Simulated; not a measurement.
Consider a crystal of Zr₇B in space group P-6m2 (No. 187), with Zr on 2h, 2g, 2h and 1b; B on 1a. The guess for Zr₇B was proposed by analogy with related compounds.

The calculation used an electronic-structure code, DFT PBE, scalar-relativistic, plane waves, PAW. Cutoff 420 eV, Γ-centred mesh, Gaussian smearing, no spin polarisation.

The zero of energy is the elements' standard structures at the same level; no fitted shifts are applied.

**Question.** Give the relaxed lattice parameters and positions.

**Answer.**

Space group P-6m2 (No. 187). a = 3.331 Å, b = 3.331 Å, c = 18.083 Å, α = 90.00°, β = 90.00°, γ = 120.00°
```
atom  site  symmetry       x       y       z
  Zr    2h       3m. 0.3333  0.6667  0.9224
  Zr    2g       3m. 0.0000  0.0000  0.2224
  Zr    2h       3m. 0.3333  0.6667  0.3593
  Zr    1b      -6m2  0.0000  0.0000  0.5000
   B    1a      -6m2  0.0000  0.0000  0.0000
```

Around Zr on a site of symmetry 3m lie 3 B at 2.38 Å, 1 Zr at 2.81 Å and 9 Zr at 3.25–3.33 Å; around Zr on a second site of symmetry 3m lie 12 Zr at 3.13–3.33 Å; Zr on a third site of symmetry 3m has 12 Zr at 3.13–3.33 Å; around B lie 6 Zr at 2.38 Å; 1 more site not described. Another local minimum with the same sites may exist.

**Question.** And its energy and gap?

**Answer.** The energy over the elements is +0.04 eV/atom. The gap on the 12×12×2 mesh of the 8-atom cell is 0 eV (a metal). A positive value: parting into the elements would lower its energy.

The last run used Gaussian smearing of 0.10 eV. Symmetry constrained the relaxation, so the result can be a saddle point. Another cell of the same search, in P-3m1, lies 103 meV/atom lower, so this cell isn't the stable form at this level.

Wall time of the runs with 8 atoms in the input, where recorded: PBE single point, 26 s; PBE cell relaxation (3 runs), 56 s to 2.9 min each. They ran on one thread of Intel Xeon at 2.7 GHz. Launch command: `dft run input.yaml --threads 1 --pin off --max-ram 2560MiB --backend cpu --events-out ev --progress --plain --runs-dir out`. The times give a sense of scale, and aren't a controlled comparison. The hosts were shared, so the times are rough. The program was a development build.
